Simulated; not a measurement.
Theory: DFT PBE, scalar-relativistic, plane waves, PAW. All cells share a 420 eV cutoff and Γ-centred k meshes spaced at most about 0.3 Å⁻¹ (about 0.25 or finer for metals, 2π included). Collinear spin in cells that started with moments and kept them past the coarse steps, no spin elsewhere.

These are static total energies at zero pressure. All come from trial cells, and lower structures may exist.

**Question.** Which of these relaxed structures of AlO4 is the lowest in energy?
A.

```
CELL_PARAMETERS angstrom
3.98218 0.00000 0.00000
0.00000 3.98218 0.00000
0.00000 0.00000 3.98218
ATOMIC_POSITIONS crystal
Al 0.00000 0.00000 0.00000
O 0.26006 0.26006 0.26006
O 0.73994 0.73994 0.26006
O 0.26006 0.73994 0.73994
O 0.73994 0.26006 0.73994
```

B.

```
CELL_PARAMETERS angstrom
3.74142 0.00000 0.00000
0.00000 3.74142 0.00000
0.00000 0.00000 3.74142
ATOMIC_POSITIONS crystal
Al 0.50000 0.50000 0.50000
O 0.00000 0.50000 0.50000
O 0.50000 0.00000 0.50000
O 0.50000 0.50000 0.00000
O 0.00000 0.00000 0.00000
```

C.

```
CELL_PARAMETERS angstrom
4.08597 0.00000 0.00000
-2.04298 3.53855 0.00000
0.00000 0.00000 3.61713
ATOMIC_POSITIONS crystal
Al 0.00000 0.00000 0.50000
O 0.50000 0.00000 0.50000
O 0.00000 0.50000 0.50000
O 0.50000 0.50000 0.50000
O 0.00000 0.00000 0.00000
```

D.

```
CELL_PARAMETERS angstrom
-2.26998 2.26998 2.26998
2.26998 -2.26998 2.26998
2.26998 2.26998 -2.26998
ATOMIC_POSITIONS crystal
Al 0.00000 0.00000 0.00000
O 0.50000 0.50000 0.50000
O 0.50000 0.00000 0.00000
O 0.00000 0.00000 0.50000
O 0.00000 0.50000 0.00000
```

**Answer.** B. It has space group Pm-3m (No. 221); the next, C, with space group P6/mmm (No. 191), lies 99 meV/atom higher. Largest moments: B 1.9 μB, C 0.7 μB, D 0.5 μB, A 1.0 μB. Counting O atoms around Al (those within 1.25 times the shortest such distance or 1.15 times the sum of covalent radii; a plus sign parts nearer from farther groups), the lowest has Al 6 and the next has Al 2+6.

No dispersion correction is applied, so the spacing and binding between layers, chains or molecules are poorly described (P-43m), and this can change margins and order among such cells. The magnetic state reached may not be the lowest. Cells relaxed within their symmetry can be saddle points. Some types were kept out of the candidates beforehand, so the set may lack a known form.

Time and hardware: 4 of the runs behind this (PBE cell relaxation; inputs of 5 atoms) needed 15 to 75 s of wall time each, on one thread of Intel Xeon at 2.7 GHz. Launch command: `dft run input.yaml --threads 1 --pin off --max-ram 2560MiB --backend cpu --events-out ev --progress --plain --runs-dir out`. The hosts were shared with other jobs. The program was a development build.
